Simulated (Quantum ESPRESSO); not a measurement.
# MgO (Periclase): modes at Γ and the response to a field, part 4 of 5

Which modes does MgO (Periclase) have at the zone centre?

Quantum ESPRESSO 7.5; DFT PBEsol, scalar-relativistic, plane waves, PseudoDojo norm-conserving pseudopotentials.

So far. Step 6 (Zone-centre analysis): The rule also moves an optical mode by 1.5 cm⁻¹. Step 8 (The LO-TO splitting (1 0 0)): The field moves one mode, from 387 to 694 cm⁻¹; the others stay.

The database entry behind the starting cell differs from later determinations by our own check (about 0.1 % long), so it need not match the best structure at ambient conditions.

## 10. Linear response at Γ, volume × 0.94

It starts from a fresh copy of the ground state of step 9.

ph.in

```
phonons
&inputph
   prefix = 'x'
   outdir = './tmp'
   fildyn = 's.dyn'
   tr2_ph = 1.0d-18
   epsil = .true.
/
0.000000000000 0.000000000000 0.000000000000
```

On the command line:

```
OMP_NUM_THREADS=1 mpirun -n 4 ph.x -nk 4 -in ph.in > ph.out
```

The program printed:

```text
[banners, grids, parts of the stress and lines that vanish by symmetry left out]
[banner, memory and clock lines left out]
Program PHONON v.7.5

     ./tmp/x.save/

     IMPORTANT: XC functional enforced from input :
     Exchange-correlation= PBESOL
                           (   1   4  10   8   0   0   0)
     Any further DFT definition will be discarded
     Please, verify this is what you really want

     G-vector sticks info

     Reading collected, re-writing distributed wavefunctions in ./tmp/

     Number and degeneracy of irreps per q-point
       N         xq(1)         xq(2)         xq(3)   N irreps
       1   0.000000000   0.000000000   0.000000000       2
        3   3

     Calculation of q =    0.0000000   0.0000000   0.0000000

     phonons

     bravais-lattice index     =            0
     lattice parameter (alat)  =       5.5161  a.u.
     unit-cell volume          =     118.6779 (a.u.)^3
     number of atoms/cell      =            2
     number of atomic types    =            2
     kinetic-energy cut-off    =      92.0000  Ry
     charge density cut-off    =     368.0000  Ry
     convergence threshold     =      1.0E-18
     beta                      =       0.7000
     number of iterations used =            4
     Exchange-correlation= PBESOL
                           (   1   4  10   8   0   0   0)

     celldm(1)=    5.51605  celldm(2)=    0.00000  celldm(3)=    0.00000
     celldm(4)=    0.00000  celldm(5)=    0.00000  celldm(6)=    0.00000

     crystal axes: (cart. coord. in units of alat)
               a(1) = ( -0.7071  0.0000  0.7071 )
               a(2) = (  0.0000  0.7071  0.7071 )
               a(3) = ( -0.7071  0.7071  0.0000 )

     reciprocal axes: (cart. coord. in units 2 pi/alat)
               b(1) = ( -0.7071 -0.7071  0.7071 )
               b(2) = (  0.7071  0.7071  0.7071 )
               b(3) = ( -0.7071  0.7071 -0.7071 )

     Atoms inside the unit cell:

     Cartesian axes

     site n.  atom      mass           positions (alat units)
        1  Mg     24.3050   tau(    1) = (    0.00000    0.00000    0.00000  )
        2  O      15.9990   tau(    2) = (   -0.70711    0.70711    0.70711  )

     Computing dynamical matrix for
                    q = (   0.0000000   0.0000000   0.0000000 )

     49 Sym.Ops. (with q -> -q+G )

     G cutoff =  283.6252  (  14163 G-vectors)     FFT grid: ( 36, 36, 36)
     number of k points=    72
                       cart. coord. in units 2pi/alat
        k(    1) = (   0.0000000   0.0000000   0.0000000), wk =   0.0011574
        k(    2) = (  -0.0589256   0.0589256  -0.0589256), wk =   0.0092593
        k(    3) = (  -0.1178511   0.1178511  -0.1178511), wk =   0.0092593
        [... further k-points left out ...]

     PseudoPot. # 1 for Mg read from file:
     ./pseudo/Mg.upf
     Pseudo is Norm-conserving, Zval = 10.0
     Using radial grid of 1510 points,  4 beta functions with:
                l(1) =   0
                l(2) =   0
                l(3) =   1
                l(4) =   1

     PseudoPot. # 2 for O  read from file:
     ./pseudo/O.upf
     Pseudo is Norm-conserving + core correction, Zval =  6.0
     Using radial grid of  936 points,  5 beta functions with:
                l(1) =   0
                l(2) =   0
                l(3) =   1
                l(4) =   1
                l(5) =   2

     Mode symmetry, O_h (m-3m)  point group:

     Electric field:
     Dielectric constant
     Born effective charges as d Force / d E

     Atomic displacements:
     There are    2 irreducible representations

     Representation     1      3 modes -  To be done

     Representation     2      3 modes -  To be done

     Alpha used in Ewald sum =   2.8000

     Electric Fields Calculation

      iter #   1   av.it.:   6.0
      thresh= 1.000E-02 alpha_mix =  0.700 |ddv_scf|^2 =  1.952E-08

      iter #   2   av.it.:  11.3
      thresh= 1.397E-05 alpha_mix =  0.700 |ddv_scf|^2 =  7.343E-10

      iter #   3   av.it.:  10.8
      thresh= 2.710E-06 alpha_mix =  0.700 |ddv_scf|^2 =  4.781E-11

      iter #   4   av.it.:  10.7
      thresh= 6.914E-07 alpha_mix =  0.700 |ddv_scf|^2 =  3.950E-13

      iter #   5   av.it.:  11.6
      thresh= 6.285E-08 alpha_mix =  0.700 |ddv_scf|^2 =  3.543E-16

      iter #   6   av.it.:  11.8
      thresh= 1.882E-09 alpha_mix =  0.700 |ddv_scf|^2 =  7.653E-18

      iter #   7   av.it.:  11.2
      thresh= 2.766E-10 alpha_mix =  0.700 |ddv_scf|^2 =  1.232E-19

     End of electric fields calculation

          Dielectric constant in cartesian axis

          (       3.164871089      -0.000000000      -0.000000000 )
          (      -0.000000000       3.164871089       0.000000000 )
          (      -0.000000000       0.000000000       3.164871089 )

          Effective charges (d Force / dE) in cartesian axis without acoustic sum rule applied (asr)

           atom    1  Mg    Mean Z*:        1.96045
      Ex  (        1.96045        0.00000        0.00000 )
      Ey  (        0.00000        1.96045       -0.00000 )
      Ez  (        0.00000        0.00000        1.96045 )
           atom    2  O     Mean Z*:       -1.96013
      Ex  (       -1.96013        0.00000        0.00000 )
      Ey  (        0.00000       -1.96013       -0.00000 )
      Ez  (        0.00000       -0.00000       -1.96013 )

          Effective charges Sum: Mean:        0.00032
              0.00032        0.00000        0.00000
              0.00000        0.00032       -0.00000
              0.00000       -0.00000        0.00032

          Effective charges (d Force / dE) in cartesian axis with asr applied:
           atom    1  Mg    Mean Z*:        1.96029
      E*x (        1.96029        0.00000       -0.00000 )
      E*y (       -0.00000        1.96029        0.00000 )
      E*z (       -0.00000        0.00000        1.96029 )
           atom    2  O     Mean Z*:       -1.96029
      E*x (       -1.96029       -0.00000        0.00000 )
      E*y (        0.00000       -1.96029       -0.00000 )
      E*z (        0.00000       -0.00000       -1.96029 )

     Representation #   1 modes #   1   2   3

     Self-consistent Calculation

      iter #   1   av.it.:   7.0
      thresh= 1.000E-02 alpha_mix =  0.700 |ddv_scf|^2 =  1.120E-06

      iter #   2   av.it.:  11.7
      thresh= 1.058E-04 alpha_mix =  0.700 |ddv_scf|^2 =  5.631E-09

      iter #   3   av.it.:  11.8
      thresh= 7.504E-06 alpha_mix =  0.700 |ddv_scf|^2 =  1.549E-10

      iter #   4   av.it.:  11.9
      thresh= 1.244E-06 alpha_mix =  0.700 |ddv_scf|^2 =  1.059E-12

      iter #   5   av.it.:  11.9
      thresh= 1.029E-07 alpha_mix =  0.700 |ddv_scf|^2 =  1.982E-15

      iter #   6   av.it.:  11.8
      thresh= 4.452E-09 alpha_mix =  0.700 |ddv_scf|^2 =  9.991E-17

      iter #   7   av.it.:  11.8
      thresh= 9.995E-10 alpha_mix =  0.700 |ddv_scf|^2 =  4.623E-19

     End of self-consistent calculation

     Convergence has been achieved

     Representation #   2 modes #   4   5   6

     Self-consistent Calculation

      iter #   1   av.it.:   7.8
      thresh= 1.000E-02 alpha_mix =  0.700 |ddv_scf|^2 =  4.351E-06

      iter #   2   av.it.:  11.8
      thresh= 2.086E-04 alpha_mix =  0.700 |ddv_scf|^2 =  2.378E-08

      iter #   3   av.it.:  12.1
      thresh= 1.542E-05 alpha_mix =  0.700 |ddv_scf|^2 =  4.533E-10

      iter #   4   av.it.:  11.3
      thresh= 2.129E-06 alpha_mix =  0.700 |ddv_scf|^2 =  3.269E-11

      iter #   5   av.it.:  11.2
      thresh= 5.718E-07 alpha_mix =  0.700 |ddv_scf|^2 =  6.297E-14

      iter #   6   av.it.:  12.2
      thresh= 2.509E-08 alpha_mix =  0.700 |ddv_scf|^2 =  1.435E-16

      iter #   7   av.it.:  11.4
      thresh= 1.198E-09 alpha_mix =  0.700 |ddv_scf|^2 =  1.165E-17

      iter #   8   av.it.:  12.0
      thresh= 3.413E-10 alpha_mix =  0.700 |ddv_scf|^2 =  3.211E-20

     End of self-consistent calculation

     Convergence has been achieved

     Number of q in the star =    1
     List of q in the star:
          1   0.000000000   0.000000000   0.000000000

          Dielectric constant in cartesian axis

          (       3.164871089      -0.000000000      -0.000000000 )
          (      -0.000000000       3.164871089       0.000000000 )
          (      -0.000000000       0.000000000       3.164871089 )

          Effective charges (d Force / dE) in cartesian axis without acoustic sum rule applied (asr)

           atom    1  Mg    Mean Z*:        1.96045
      Ex  (        1.96045        0.00000        0.00000 )
      Ey  (        0.00000        1.96045       -0.00000 )
      Ez  (        0.00000        0.00000        1.96045 )
           atom    2  O     Mean Z*:       -1.96013
      Ex  (       -1.96013        0.00000        0.00000 )
      Ey  (        0.00000       -1.96013       -0.00000 )
      Ez  (        0.00000       -0.00000       -1.96013 )

          Effective charges Sum: Mean:        0.00032
              0.00032        0.00000        0.00000
              0.00000        0.00032       -0.00000
              0.00000       -0.00000        0.00032

          Effective charges (d Force / dE) in cartesian axis with asr applied:
           atom    1  Mg    Mean Z*:        1.96029
      E*x (        1.96029        0.00000       -0.00000 )
      E*y (       -0.00000        1.96029        0.00000 )
      E*z (       -0.00000        0.00000        1.96029 )
           atom    2  O     Mean Z*:       -1.96029
      E*x (       -1.96029       -0.00000        0.00000 )
      E*y (        0.00000       -1.96029       -0.00000 )
      E*z (        0.00000       -0.00000       -1.96029 )

     Diagonalizing the dynamical matrix

     q = (    0.000000000   0.000000000   0.000000000 )

 **************************************************************************
     freq (    1) =      -0.744678 [THz] =     -24.839777 [cm-1]
     freq (    2) =      -0.744678 [THz] =     -24.839777 [cm-1]
     freq (    3) =      -0.744678 [THz] =     -24.839777 [cm-1]
     freq (    4) =      13.293798 [THz] =     443.433361 [cm-1]
     freq (    5) =      13.293798 [THz] =     443.433361 [cm-1]
     freq (    6) =      13.293798 [THz] =     443.433361 [cm-1]
 **************************************************************************

     Mode symmetry, O_h (m-3m)  point group:

     freq (   1-   3) =        -24.8  [cm-1]   --> T_1u G_15  G_4- I
     freq (   4-   6) =        443.4  [cm-1]   --> T_1u G_15  G_4- I
```

Wall time 2 min (4 MPI ranks of Intel Xeon Platinum 8259CL at 2.50GHz (Skylake/Cascade Lake), shared host).

Numbers from this step:

```yaml
miss_of_the_charge_sum_rule: 3.20e-4 e
largest_acoustic_frequency_at_the_zone_centre_before_the_sum_rule: -24.84 cm⁻¹
highest_optical_zone_centre_mode_no_lo_to_term: 443.4 cm⁻¹
lowest_optical_zone_centre_mode: 443.4 cm⁻¹
mean_high_frequency_dielectric_constant: 3.165
largest_born_charge_in_size_third_of_the_trace: 1.960 e
```

Born charge (rows field, columns displacement), before the sum rule (e), principal values of the symmetric part by kind of site:

```
atom  atoms with these values    low  middle   high   mean
 Mg1                        1   1.96    1.96   1.96   1.96
  O2                        1  -1.96   -1.96  -1.96  -1.96
```

In full for O2:

```
-1.96  0.00  0.00
 0.00 -1.96  0.00
 0.00  0.00 -1.96
```

High-frequency dielectric tensor:

```
3.16 0.00 0.00
0.00 3.16 0.00
0.00 0.00 3.16
```

The highest optical mode without the LO-TO term lies at 443.4 cm⁻¹.

## 11. Self-consistent run for the response, volume × 0.97

scf.in

```
&control
   calculation = 'scf'
   prefix = 'x'
   outdir = './tmp'
   pseudo_dir = './pseudo'
   tprnfor = .true.
   tstress = .true.
/
&system
   ibrav = 0
   nat = 2
   ntyp = 2
   ecutwfc = 92.0
   occupations = 'fixed'
   nbnd = 10
/
&electrons
   conv_thr = 1.0d-12
   mixing_beta = 0.7
   electron_maxstep = 100
/
ATOMIC_SPECIES
 Mg     24.3050  Mg.upf
 O      15.9990  O.upf
CELL_PARAMETERS angstrom
    -2.085750831    0.000000000    2.085750831
     0.000000000    2.085750831    2.085750831
    -2.085750831    2.085750831    0.000000000
ATOMIC_POSITIONS crystal
 Mg     0.000000000   0.000000000   0.000000000
 O      0.500000000   0.500000000   0.500000000
K_POINTS automatic
 12 12 12 0 0 0
```

On the command line:

```
OMP_NUM_THREADS=1 mpirun -n 4 pw.x -nk 4 -in scf.in > scf.out
```

The program printed:

```text
[banners, grids, parts of the stress and lines that vanish by symmetry left out]
[banner, memory and clock lines left out]
Program PWSCF v.7.5

[...]
kinetic-energy cutoff     =      92.0000  Ry
     charge density cutoff     =     368.0000  Ry
     scf convergence threshold =      1.0E-12
[...]
Exchange-correlation= PBESOL
                           (   1   4  10   8   0   0   0)
[...]
48 Sym. Ops., with inversion, found
[...]
number of k points=    72
[...]
End of self-consistent calculation
[...]
highest occupied, lowest unoccupied level (ev):     8.2984   13.2500
!    total energy              =    -151.82357959 Ry
[...]
convergence has been achieved in  12 iterations
[...]
atom    1 type  1   force =    -0.00000000   -0.00000000    0.00000000
     atom    2 type  2   force =     0.00000000    0.00000000   -0.00000000
     Total force =     0.000000     Total SCF correction =     0.000000
[...]
total   stress  (Ry/bohr**3)                   (kbar)     P=       50.87
[...]
XML data file, charge density, pseudopotentials, collected wavefunctions
```

Elapsed: 8.3 s, on 4 MPI ranks; 32 s of CPU time.

Numbers from this step:

```yaml
volume_per_atom: 9.074 Å³
pressure: 5.087 GPa
gap_on_the_k_mesh: 4.952 eV
```

## 12. Zone-centre response, volume × 0.97

It starts from a fresh copy of the ground state of step 11.

ph.in is that of step 10.

On the command line:

```
OMP_NUM_THREADS=1 mpirun -n 4 ph.x -nk 4 -in ph.in > ph.out
```

The program printed:

```text
[banners, grids, parts of the stress and lines that vanish by symmetry left out]
[banner, memory and clock lines left out]
Program PHONON v.7.5

[...]
Exchange-correlation= PBESOL
                           (   1   4  10   8   0   0   0)
[...]
kinetic-energy cut-off    =      92.0000  Ry
     charge density cut-off    =     368.0000  Ry
     convergence threshold     =      1.0E-18
[...]
Exchange-correlation= PBESOL
                           (   1   4  10   8   0   0   0)
[...]
q = (   0.0000000   0.0000000   0.0000000 )
     49 Sym.Ops. (with q -> -q+G )
     G cutoff =  289.6281  (  14553 G-vectors)     FFT grid: ( 36, 36, 36)
     number of k points=    72
[...]
Mode symmetry, O_h (m-3m)  point group:
[...]
Dielectric constant
[...]
End of electric fields calculation
          Dielectric constant in cartesian axis
          (       3.198206174       0.000000000      -0.000000000 )
[...]
Ey  (        0.00000        1.97328       -0.00000 )
      Ez  (        0.00000       -0.00000        1.97328 )
           atom    2  O     Mean Z*:       -1.97294
      Ex  (       -1.97294       -0.00000       -0.00000 )
      Ey  (       -0.00000       -1.97294        0.00000 )
      Ez  (       -0.00000       -0.00000       -1.97294 )
          Effective charges Sum: Mean:        0.00033
[...]
Effective charges (d Force / dE) in cartesian axis with asr applied:
           atom    1  Mg    Mean Z*:        1.97311
[...]
atom    2  O     Mean Z*:       -1.97311
[...]
q = (    0.000000000   0.000000000   0.000000000 )
[...]
freq (    1) =      -0.740561 [THz] =     -24.702465 [cm-1]
     freq (    2) =      -0.740561 [THz] =     -24.702465 [cm-1]
     freq (    3) =      -0.740561 [THz] =     -24.702465 [cm-1]
     freq (    4) =      12.402343 [THz] =     413.697625 [cm-1]
     freq (    5) =      12.402343 [THz] =     413.697625 [cm-1]
     freq (    6) =      12.402343 [THz] =     413.697625 [cm-1]
[...]
Mode symmetry, O_h (m-3m)  point group:
     freq (   1-   3) =        -24.7  [cm-1]   --> T_1u G_15  G_4- I
     freq (   4-   6) =        413.7  [cm-1]   --> T_1u G_15  G_4- I
```

Wall time 2 min (4 MPI ranks); 7.9 min of CPU time.

Numbers from this step:

```
miss of the charge sum rule                                       : 3.40e-4 e
largest acoustic frequency at the zone centre before the sum rule : -24.7 cm⁻¹
highest optical zone-centre mode (no LO-TO term)                  : 413.7 cm⁻¹
lowest optical zone-centre mode                                   : 413.7 cm⁻¹
mean high-frequency dielectric constant                           : 3.198
largest Born charge in size (third of the trace)                  : 1.973 e
```

Born charge (rows field, columns displacement), before the sum rule (e), principal values of the symmetric part by kind of site:

```
atom  atoms with these values    low  middle   high   mean
 Mg1                        1   1.97    1.97   1.97   1.97
  O2                        1  -1.97   -1.97  -1.97  -1.97
```

In full for O2:

```
-1.97  0.00  0.00
 0.00 -1.97  0.00
 0.00  0.00 -1.97
```

The highest optical mode without the LO-TO term lies at 413.7 cm⁻¹, -29.7 from the run before.

## 13. Ground state, volume × 1.03

Edit scf.in of step 11 so:

```diff
@@ -25,5 +25,5 @@
 CELL_PARAMETERS angstrom
-    -2.085750831    0.000000000    2.085750831
-     0.000000000    2.085750831    2.085750831
-    -2.085750831    2.085750831    0.000000000
+    -2.127898567    0.000000000    2.127898567
+     0.000000000    2.127898567    2.127898567
+    -2.127898567    2.127898567    0.000000000
 ATOMIC_POSITIONS crystal
```

On the command line:

```
OMP_NUM_THREADS=1 mpirun -n 4 pw.x -nk 4 -in scf.in > scf.out
```

The program printed:

```text
[banners, grids, parts of the stress and lines that vanish by symmetry left out]
[banner, memory and clock lines left out]
Program PWSCF v.7.5

[...]
kinetic-energy cutoff     =      92.0000  Ry
     charge density cutoff     =     368.0000  Ry
     scf convergence threshold =      1.0E-12
[...]
Exchange-correlation= PBESOL
                           (   1   4  10   8   0   0   0)
[...]
48 Sym. Ops., with inversion, found
[...]
number of k points=    72
[...]
End of self-consistent calculation
[...]
highest occupied, lowest unoccupied level (ev):     7.5613   11.9312
!    total energy              =    -151.82364461 Ry
[...]
convergence has been achieved in  12 iterations
[...]
atom    1 type  1   force =     0.00000000    0.00000000    0.00000000
     atom    2 type  2   force =     0.00000000    0.00000000    0.00000000
     Total force =     0.000000     Total SCF correction =     0.000000
[...]
total   stress  (Ry/bohr**3)                   (kbar)     P=      -43.91
[...]
XML data file, charge density, pseudopotentials, collected wavefunctions
```

It took 8.4 s on 4 MPI ranks.

Numbers from this step:

```yaml
volume_per_atom: 9.635 Å³
pressure: -4.391 GPa
gap_on_the_k_mesh: 4.370 eV
```

[end of part 4 of 5]

[Host names and launcher messages were left out of these logs when they were recorded.]

[Logs are printed without paths, hosts, clocks, repeated set-up lines and the standing remarks that a program may print on its own settings, such as how far it seeks lower states.]

[Hosts, paths, dates, database ids (printed as entryN), source tags and the programs' standing remarks are cut or masked in the printed files.]
